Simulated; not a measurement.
## LaBi (zincblende): gap against strain (epitaxial in the xy plane)

LaBi built on the zincblende prototype, relaxed with r2SCAN, then strained (epitaxial in the xy plane; changes of length per length, axes as in the cell below) with the atoms relaxed again within the symmetry that is left. It is cubic, F-43m (No. 216); a = 7.388 Å in the conventional setting, 50.41 Å³ an atom. La is surrounded by 4 Bi at 3.20 Å; Bi is surrounded by 4 La at 3.20 Å. These are computed values for a spin-unpolarised cell that may be hypothetical; none is a measurement.

```xyz
2
Lattice="0.0000 3.6940 3.6940 3.6940 0.0000 3.6940 3.6940 3.6940 0.0000" Properties=species:S:1:pos:R:3 pbc="T T T"
La    0.0000    0.0000    0.0000
Bi    1.8470    1.8470    1.8470
```

Gaps are the least over each mesh (HSE06 4×4×4 when unstrained) and the special points, which keep their unstrained names.

```
strain (%)  free normal strain (%)  gap, HSE06 (eV)  edges, HSE06
     -4.07                   +6.72            1.425             X
      -4.0                   +6.62            1.431             X
      -2.5                   +4.35            1.569             X
       0.0                    0.00            1.738             W
     +3.89                   -9.28            1.479             X
```

With HSE06 the edges change from X (direct) to W (direct) between -2.5 and 0.0 %. With HSE06 the edges change from W (direct) to X (direct) between 0.0 and +3.89 %.

Spin-orbit coupling is left out; in compounds of Pb, Bi, Tl or Hg it can lower a gap by up to about 1 eV, split its edges or invert the bands.

The meshes of the hybrids are coarse, so their gaps aren't converged to the digits shown.

Run times: 5 timed runs behind this (HSE06 single point; inputs of 2 atoms) took 30 to 52 s of wall time each (median 50 s), on 2 to 4 threads (processor not recorded). Launch command of the longest: `dft run input.yaml --threads 2 --pin off --max-ram 2211MiB --backend cpu --events-out ev --progress --plain --runs-dir out`. The program was a development build.
